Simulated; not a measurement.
A crystal relaxed with r2SCAN has space group C2/m (No. 12) and a = 14.336 Å, b = 3.564 Å, c = 8.880 Å, β = 101.0°.

| atom | site | x | y | z |
| --- | --- | --- | --- | --- |
| Y | 4i | 0.6332 | 0.0000 | 0.4906 |
| Y | 4i | 0.5320 | 0.5000 | 0.8097 |
| Xx | 4i | 0.6887 | 0.0000 | 0.1417 |
| O | 4i | 0.6224 | 0.5000 | 0.2918 |
| O | 4i | 0.8290 | 0.0000 | 0.0385 |
| O | 4i | 0.7956 | 0.0000 | 0.3875 |
| O | 4i | 0.9684 | 0.5000 | 0.3415 |
| O | 2b | 0.0000 | 0.5000 | 0.0000 |

The r2SCAN gap is indirect, 4.26 eV (Γ to Y₂), below the direct gap of 4.46 eV at k = (3/8, 3/8, -1/4). The HSE06 gap is indirect, 5.27 eV (Γ to Y₂), below the direct gap of 5.50 eV at k = (3/8, 3/8, -1/4). Meshes: r2SCAN 8×8×4, HSE06 4×4×2. r2SCAN's ε∞ is 4.1, 4.2 and 4.2 along x, y and z.

Problem. Which element is Xx?
A. Sc
B. Lu
C. La

Solution. C. Xx is La: La₂Y₄O₉ on the sites of the B-type structure (relaxed group C2/m). Y has 7 O at 2.23–2.66 Å; Y has 6 O at 2.18–2.56 Å; La has 7 O at 2.36–2.76 Å; O has 3 Y at 2.23–2.49 Å and 2 La at 2.52 Å; O has 1 Y at 2.18 Å and 3 La at 2.36–2.38 Å; O has 3 Y at 2.23–2.66 Å and 1 La at 2.42 Å; O has 4 Y at 2.23–2.48 Å; O has 4 Y at 2.56 Å and 2 La at 2.76 Å.

These are computed values for a spin-unpolarised cell that may be hypothetical; none is a measurement.

The runs are scalar-relativistic, without spin-orbit coupling.

Coordinates of k points refer to the reciprocal vectors of the primitive cell of the runs.

The meshes of the hybrids are coarse, so their gaps aren't converged to the digits shown.

For a response run the program warns that the ground state's bands aren't all converged, so ε∞ carries an extra error.

Cost: 7 timed runs behind this (inputs of 15 atoms) needed 26 s to 6.6 min of wall time each (median 3.8 min), on one NVIDIA H100 GPU, with 2 threads of AMD EPYC 7R13 (Zen 3). Of these: r2SCAN single point, 79 s; r2SCAN relaxation, 85 s; HSE06 single point, 3.8 min. Each time covers all that its run computed. The hosts were shared, so the times are rough. The program was a development build.
